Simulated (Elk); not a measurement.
# Band table of a virtual crystal with nuclear charges 27.00, 31.25

```
cell (Å)
  2.8068 0.0000 0.0000
  0.0000 2.8068 0.0000
  0.0000 0.0000 2.8068
atom  nuclear charge  fractional position
  1  27.00  0.0000 0.0000 0.0000
  2  31.25  0.5000 0.5000 0.5000
```

This is a prototype cell at a chosen volume, and whether it is the ground state is a separate question.

Level of theory: DFT with PBE, scalar-relativistic, in Elk 11.2.3 (with local patches); a Γ-centred 12×12×12 k mesh, Fermi–Dirac smearing of 0.054 eV, R·Kmax = 7.5, lmax = 8, sphere radii Co 2.18, Z=31.25 2.18 bohr, spin-polarised from start moments Co1 up. all-electron APW+lo with Dirac cores.

This run: nuclear charges 27 and 31.25.

Fractional nuclear charges stand for the mean of neighbouring elements (virtual-crystal approximation).

Other magnetic orders may lie lower. Elk's basis wasn't converged run by run.

Path points, in fractions of the reciprocal vectors: Γ (0.000, 0.000, 0.000), X (0.000, 0.500, 0.000), M (0.500, 0.500, 0.000), R (0.500, 0.500, 0.500). The distance column jumps between branches of the path. Levels in eV from the Fermi level, spin up; bands 4 to 20, counted from the lowest band of the run. The gap is zero.

```
# k(1/Å) point b4 b5 b6 b7 b8 b9 b10 b11 b12 b13 b14 b15 b16 b17 b18 b19 b20
0.000 Γ -17.64 -17.64 -17.30 -17.30 -17.30 -13.31 -3.26 -3.26 -1.01 -1.01 -1.01 4.87 4.87 4.87 10.90 10.90 13.07
0.224 - -17.64 -17.62 -17.31 -17.31 -17.30 -13.11 -3.31 -3.23 -1.16 -1.16 -1.01 3.52 5.23 5.23 10.93 11.75 14.12
0.448 - -17.63 -17.55 -17.33 -17.33 -17.29 -12.52 -3.62 -3.17 -1.50 -1.50 -1.01 1.42 6.22 6.22 11.00 12.33 17.44
0.672 - -17.61 -17.47 -17.37 -17.37 -17.28 -11.54 -4.69 -3.08 -1.85 -1.85 -1.00 0.13 7.64 7.65 11.12 12.83 16.85
0.895 - -17.60 -17.41 -17.39 -17.39 -17.28 -10.21 -6.42 -3.01 -2.10 -2.10 -1.01 -0.24 9.35 9.35 11.25 13.50 14.32
1.119 X -17.60 -17.40 -17.40 -17.38 -17.28 -9.04 -7.80 -2.98 -2.20 -2.20 -1.01 -0.29 10.64 10.64 11.30 12.77 12.77
1.343 - -17.58 -17.42 -17.40 -17.36 -17.29 -8.92 -7.58 -2.92 -2.27 -2.14 -1.06 -0.29 8.21 10.65 10.69 12.51 13.06
1.567 - -17.54 -17.48 -17.40 -17.32 -17.31 -8.57 -6.95 -2.76 -2.51 -1.99 -1.21 -0.32 5.68 7.78 10.86 13.19 13.90
1.791 - -17.54 -17.51 -17.41 -17.36 -17.24 -8.02 -5.96 -2.96 -2.62 -1.80 -1.39 -0.40 3.72 5.34 11.11 14.04 15.21
2.015 - -17.60 -17.50 -17.41 -17.40 -17.17 -7.37 -4.78 -3.57 -2.73 -1.65 -1.54 -0.57 2.54 3.65 11.36 15.07 15.80
2.239 M -17.61 -17.49 -17.41 -17.41 -17.14 -7.02 -3.92 -3.92 -3.13 -1.59 -1.59 -0.66 2.16 3.06 11.47 15.73 15.73
2.502 - -17.59 -17.50 -17.40 -17.40 -17.18 -7.63 -4.48 -3.84 -2.61 -1.63 -1.55 -0.50 2.39 4.10 11.24 14.73 16.08
2.766 - -17.52 -17.52 -17.38 -17.37 -17.28 -9.22 -4.32 -3.67 -2.40 -1.70 -1.45 0.05 2.51 7.09 10.13 13.40 16.92
3.030 - -17.55 -17.43 -17.41 -17.35 -17.34 -10.90 -3.67 -3.49 -2.29 -1.66 -1.30 1.04 2.73 8.38 10.90 12.62 18.41
3.294 - -17.60 -17.53 -17.36 -17.32 -17.31 -12.22 -3.36 -3.29 -1.82 -1.46 -1.16 2.43 3.26 6.65 11.63 15.22 15.86
3.558 - -17.63 -17.61 -17.31 -17.31 -17.30 -13.04 -3.28 -3.25 -1.23 -1.17 -1.05 3.99 4.21 5.36 11.24 12.24 14.22
3.821 Γ -17.64 -17.64 -17.30 -17.30 -17.30 -13.31 -3.26 -3.26 -1.01 -1.01 -1.01 4.87 4.87 4.87 10.90 10.90 13.07
4.098 - -17.62 -17.62 -17.31 -17.31 -17.31 -13.01 -3.26 -3.26 -1.25 -1.12 -1.12 4.37 4.37 4.60 11.95 11.95 14.23
4.375 - -17.55 -17.55 -17.34 -17.34 -17.34 -12.11 -3.26 -3.26 -1.77 -1.45 -1.45 3.51 3.51 4.14 14.45 14.45 16.85
4.652 - -17.46 -17.46 -17.40 -17.39 -17.39 -10.69 -3.32 -3.32 -2.12 -1.84 -1.84 2.89 2.89 3.72 13.58 13.58 13.92
4.929 - -17.47 -17.45 -17.45 -17.34 -17.34 -8.90 -3.68 -3.68 -1.92 -1.85 -1.84 2.62 2.62 3.17 10.50 10.50 10.56
5.206 - -17.53 -17.50 -17.50 -17.24 -17.24 -7.05 -4.27 -4.27 -1.40 -1.40 -0.89 2.17 2.65 2.65 7.89 7.89 8.23
5.483 - -17.55 -17.53 -17.53 -17.16 -17.16 -5.55 -4.72 -4.72 -0.86 -0.86 0.56 1.42 3.02 3.02 5.81 5.81 6.59
5.760 R -17.55 -17.55 -17.55 -17.13 -17.13 -4.89 -4.89 -4.89 -0.61 -0.61 0.03 3.53 3.53 3.53 4.68 4.68 4.68
6.024 - -17.55 -17.54 -17.53 -17.17 -17.15 -5.44 -4.82 -4.71 -0.93 -0.76 0.57 1.72 2.15 4.08 4.77 6.07 6.77
6.288 - -17.54 -17.51 -17.48 -17.27 -17.18 -6.53 -4.86 -4.20 -1.55 -1.31 0.19 0.34 2.60 5.09 5.42 7.01 9.95
6.552 - -17.52 -17.48 -17.42 -17.39 -17.25 -7.58 -5.56 -3.51 -2.16 -1.63 -0.85 -0.10 4.48 5.73 7.19 7.91 13.65
6.815 - -17.50 -17.47 -17.44 -17.35 -17.31 -8.39 -6.66 -2.84 -2.61 -1.60 -1.37 -0.24 6.67 6.84 9.23 9.26 16.91
7.079 - -17.57 -17.42 -17.41 -17.36 -17.30 -8.88 -7.50 -2.89 -2.36 -2.04 -1.09 -0.28 8.55 9.03 11.20 11.38 14.05
7.343 X -17.60 -17.40 -17.40 -17.38 -17.28 -9.04 -7.80 -2.98 -2.20 -2.20 -1.01 -0.29 10.64 10.64 11.30 12.77 12.77
8.926 R -17.55 -17.55 -17.55 -17.13 -17.13 -4.89 -4.89 -4.89 -0.61 -0.61 0.03 3.53 3.53 3.53 4.68 4.68 4.68
9.206 - -17.56 -17.53 -17.53 -17.19 -17.13 -5.38 -4.80 -4.80 -1.10 -0.62 0.66 1.86 1.86 3.37 5.15 6.75 6.75
9.486 - -17.58 -17.48 -17.48 -17.32 -17.14 -6.22 -4.52 -4.52 -2.06 -0.64 0.15 0.15 1.58 3.18 6.84 9.70 9.70
9.765 - -17.60 -17.44 -17.43 -17.43 -17.14 -6.82 -4.14 -4.14 -2.84 -1.08 -1.08 -0.65 2.04 3.09 9.57 13.04 13.04
10.045 M -17.61 -17.49 -17.41 -17.41 -17.14 -7.02 -3.92 -3.92 -3.13 -1.59 -1.59 -0.66 2.16 3.06 11.47 15.73 15.73
```

Timing: the Elk run behind this (2 atoms in its input) took 3.6 min of wall time on one thread of Arm Neoverse V1. Command: `OMP_NUM_THREADS=1 elk`. The host was shared with other jobs, which can slow a run.
